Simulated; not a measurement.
Computed with DFT PBE, scalar-relativistic, plane waves, PAW. Cutoff 420 eV, Γ-centred meshes of about 0.25 Å⁻¹ or finer for metals and 0.3 Å⁻¹ for insulators (2π included), Gaussian smearing. No spin polarisation.

Temperature and zero-point effects are left out.

Compare these two cells of Ca2ZrSe4, each relaxed at this level.

A.

Space group Cmmm (No. 65). a = 8.518 Å, b = 11.709 Å, c = 4.009 Å, α = 90.00°, β = 90.00°, γ = 90.00°
```json
{"atom": "Ca", "site": "4f", "symmetry": "..2/m", "x": "0.2500", "y": "0.7500", "z": "0.5000"}
{"atom": "Zr", "site": "2a", "symmetry": "mmm", "x": "0.0000", "y": "0.0000", "z": "0.0000"}
{"atom": "Se", "site": "4i", "symmetry": "m2m", "x": "0.5000", "y": "0.7329", "z": "0.0000"}
{"atom": "Se", "site": "4h", "symmetry": "2mm", "x": "0.2200", "y": "0.0000", "z": "0.5000"}
```

B.

Space group I4/mmm (No. 139). a = 5.182 Å, b = 5.182 Å, c = 14.921 Å, α = 90.00°, β = 90.00°, γ = 90.00°
| atom | site | symmetry | x | y | z |
| --- | --- | --- | --- | --- | --- |
| Ca | 4e | 4mm | 0.5000 | 0.5000 | 0.1361 |
| Zr | 2a | 4/mmm | 0.0000 | 0.0000 | 0.0000 |
| Se | 4c | mmm. | 0.0000 | 0.5000 | 0.0000 |
| Se | 4e | 4mm | 0.5000 | 0.5000 | 0.3221 |

Question: Which form is favoured at zero pressure, and by what margin per atom?

Answer: A is lower, by 273 meV/atom. A has space group Cmmm (No. 65), 28.6 Å³/atom and a gap of 1.05 eV on its mesh; B has space group I4/mmm (No. 139), 28.6 Å³/atom and no gap. Counting Se atoms around Ca and Zr (those within 1.25 times the shortest such distance or 1.15 times the sum of covalent radii; a plus sign parts nearer from farther groups), A has Ca 6, Zr 6 and B has Ca 1+4, Zr 6. In A, Ca has 6 Se at 2.93–2.94 Å; Zr is surrounded by 6 Se at 2.73–2.74 Å; Se on a site of symmetry m2m is surrounded by 1 Zr at 2.73 Å and 4 Ca at 2.93 Å; 1 more site not described. In B, Ca is surrounded by 1 Se at 2.78 Å and 4 Se at 3.29 Å; Zr is surrounded by 6 Se at 2.59–2.65 Å; Se on a site of symmetry mmm is surrounded by 2 Zr at 2.59 Å; 1 more site not described. Both come from trial cells of a structure search.

Kohn–Sham gaps at this level usually fall short of measured ones. The zero gap of I4/mmm may come from the functional, which often closes small gaps. Trial moments fell under 0.15 μB along the way in I4/mmm; another start might hold them. With atoms moved at random, A came back. B had no clear such test and can be a saddle point.

Wall-clock times, where recorded: PBE single point (7 atoms), 87 s on one thread; PBE cell relaxation (2 runs, 7 atoms), 2.3 to 4.4 min each on one thread; PBE phonon run, 19 min on 3 threads. They ran on Arm Neoverse V1. Launch command of the longest: `dft run input.yaml --threads 3 --pin off --max-ram 7680MiB --backend cpu --events-out ev --progress --plain --runs-dir out`. Each time covers all that its run computed. The hosts were shared, so the times are rough. The program was a development build.
